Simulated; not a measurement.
Two structures of NaScSe2 were relaxed with r2SCAN, without spin polarisation or spin-orbit coupling; one or both may be hypothetical.

- ordering on rocksalt (R-3m): the symmetry is R-3m (No. 166, trigonal); conventional cell a = 3.927 Å, c = 20.638 Å, 22.96 Å³ an atom. Around Na lie 6 Se at 2.98 Å; around Sc lie 6 Se at 2.72 Å; around Se lie 3 Sc at 2.72 Å and 3 Na at 2.98 Å.
- ordering on rocksalt (P4/mmm): space group P4/mmm (No. 123), tetragonal; conventional cell a = 4.005 Å, c = 5.428 Å, 21.76 Å³ an atom. Na has 6 Se at 2.71–2.83 Å; Se has 2 Na at 2.71 Å and 4 Sc at 2.83 Å; Sc has 6 Se at 2.71–2.83 Å; Se has 2 Sc at 2.71 Å and 4 Na at 2.83 Å.

The second lies 220 meV an atom above the first.

**Question.** Which of the two does pressure favour?

**Answer.** The denser one, ordering on rocksalt (P4/mmm): its volume is smaller by 22.96 − 21.76 = 1.20 Å³ an atom (5.2 %), so its enthalpy H = E + PV rises more slowly.

**Question.** Estimate the pressure at which their enthalpies meet, taking both as rigid.

**Answer.** P ≈ ΔE/ΔV = 220 meV/1.20 Å³ = 183.3 meV/Å³, and 1 meV/Å³ is 0.16022 GPa: P ≈ 29.4 GPa. It is an estimate: the open phase usually compresses more, which shrinks ΔV and raises the pressure, and barriers, vibrations and other phases are left out.

**Question.** What does the energy difference amount to in temperature?

**Answer.** ΔE/k_B = 220/0.08617 = 2553 K, or 8.5 times k_B T at 300 K (a scale, not a transition temperature); as a molar quantity, 21.2 kJ per mole of atoms.

Run times: 8 timed runs behind this (inputs of 4 atoms) took 6.8 to 70 s of wall time each (median 14 s), on 2 threads of Arm Neoverse V1 or Arm Neoverse V2. Among them: r2SCAN single point (2 runs), 11 to 13 s each; r2SCAN relaxation (2 runs), 24 to 70 s each. Each time covers all that its run computed. The hosts were shared, so the times are rough. The program was a development build.
